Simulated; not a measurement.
A plane-wave DFT run (scalar-relativistic PAW potentials unless the input names others): input and command.

```yaml
crystal:
  lattice:
    - [3.0758458863, 0.0, 0.0]
    - [0.0, 3.0758458863, 0.0]
    - [0.0, 0.0, 5.0199978709]
  atoms:
    - { symbol: Be, position: [0.0, 0.5, 0.5] }
    - { symbol: Be, position: [0.5, 0.0, 0.5] }
    - { symbol: Tl, position: [0.0, 0.0, 0.0] }
basis:
  ecutwfc: "400 eV"
kpoints:
  mp_grid: { grid: [14, 14, 10] }
hamiltonian:
  xc: pbe
scf:
  occupations: { method: gaussian, width: 0.1 }
output:
  forces: true
  eigenvalues: true
  stress: true
```

```bash
dft run input.yaml --threads 1 --pin off --max-ram 2560MiB --backend cpu --events-out ev --progress --plain --runs-dir out
```

Abridged log:
```
Warning: basis.ecutwfc = 400 eV is below the records' recommended 420 eV, and the density's cutoff is lower with it unless basis.ecutrho_ratio is high enough to keep the records' density cutoff: compare with a run at a higher cutoff
Basis set: ecut = 400 eV, 833 PW (Γ), exchange–correlation on 48×48×72 points (8 copies of the dense FFT grid, shifted against one another)
Bands: 13, of which v1, the nominal top of the filled ones, is band 9 counted from 1 (8 counted from 0)
Symmetry: 16 space group operations
k-points: 216 of 1960
SCF iter   1: F=—  HF=-11627.661221 eV  |F-HF|=—  |Δ(HF+E_count)|=         —  Δρ=3.98e-3  dr2=2.83e-2  ethr=1.77e-3  ⟨swp⟩=5.5  Hψ=16457  notcnv=0
SCF iter   2: F=—  HF=-11627.655325 eV  |F-HF|=—  |Δ(HF+E_count)|=   5.90e-3  Δρ=2.50e-3  dr2=1.10e-2  ethr=1.67e-4  ⟨swp⟩=1.0  Hψ=4536  notcnv=0
SCF iter   3: F=—  HF=-11627.652469 eV  |F-HF|=—  |Δ(HF+E_count)|=   2.86e-3  Δρ=9.68e-4  dr2=8.60e-4  ethr=6.46e-5  ⟨swp⟩=2.2  Hψ=3659  notcnv=0
SCF iter   4: F=—  HF=-11627.652185 eV  |F-HF|=—  |Δ(HF+E_count)|=   2.84e-4  Δρ=2.72e-4  dr2=5.35e-5  ethr=5.06e-6  ⟨swp⟩=2.5  Hψ=4650  notcnv=0
SCF iter   5: F=—  HF=-11627.652112 eV  |F-HF|=—  |Δ(HF+E_count)|=   7.29e-5  Δρ=1.05e-4  dr2=1.52e-5  ethr=3.15e-7  ⟨swp⟩=2.0  Hψ=4570  notcnv=0
SCF iter   6: F=—  HF=-11627.652108 eV  |F-HF|=—  |Δ(HF+E_count)|=   3.89e-6  Δρ=4.67e-5  dr2=2.47e-6  ethr=8.93e-8  ⟨swp⟩=1.4  Hψ=2893  notcnv=0
SCF iter   7: F=-11627.652107 eV  HF=-11627.652107 eV  |F-HF|=7.45e-8  |Δ(HF+E_count)|=   7.61e-7  Δρ=8.14e-6  dr2=8.08e-8  ethr=5.88e-10  ⟨swp⟩=4.0  Hψ=11707  notcnv=0
the search or the solves at the SCF's close seem to have found levels that the self-consistency loop had missed (the run counts 1). By its estimate they hold under 1e-12 electrons; where the run keeps them, the occupations were computed again with them
SCF 1 converged in 7 iterations: F = -11627.652107 eV  dr2 = 8.08e-8
SCF converged after 7 iterations
Free energy (F): -11627.652107 eV
Harris-Foulkes:  -11627.652107 eV  (|F-HF|=7.45e-8)
Internal energy: -11627.647861 eV  (E = F + TS)
E sigma→0 (E₀):  -11627.649984 eV
Entropy (-TS):   -0.004247 eV (-1.416 meV/atom)
Fermi energy:    8.845046 eV
--- Forces (eV/Å), atoms counted from 1 ---
  atom   1  Be     0.00000000     0.00000000     0.00000000
  atom   2  Be     0.00000000     0.00000000     0.00000000
  atom   3  Tl     0.00000000     0.00000000     0.00000000
--- Stress (GPa, compression-positive) ---
       -0.008299       0.000000       0.000000
        0.000000      -0.008299       0.000000
        0.000000       0.000000       0.032186
  P = ⅓ Tr σ = 0.0052 GPa (0.052 kbar)
```

Apart from outputs, empty bands and the relaxation, which only the reference makes, the input differs from a reference run on usual settings in basis.ecutwfc: 420 → "400 eV". The reference, at the same geometry, ended its own course with pressure 0.00 GPa, largest force 0.000 eV/Å, no gap on the mesh. This run converged in 7 SCF iterations with an energy at zero smearing 0.34 meV/atom above the reference's, pressure 0.01 GPa, largest force 0.000 eV/Å, no gap on the mesh. Its cutoff is looser than usual, yet energy, pressure and forces hardly moved.

It took 8.1 s on 1 thread of Arm Neoverse V2, with other jobs on the host, peak memory 0.39 GiB.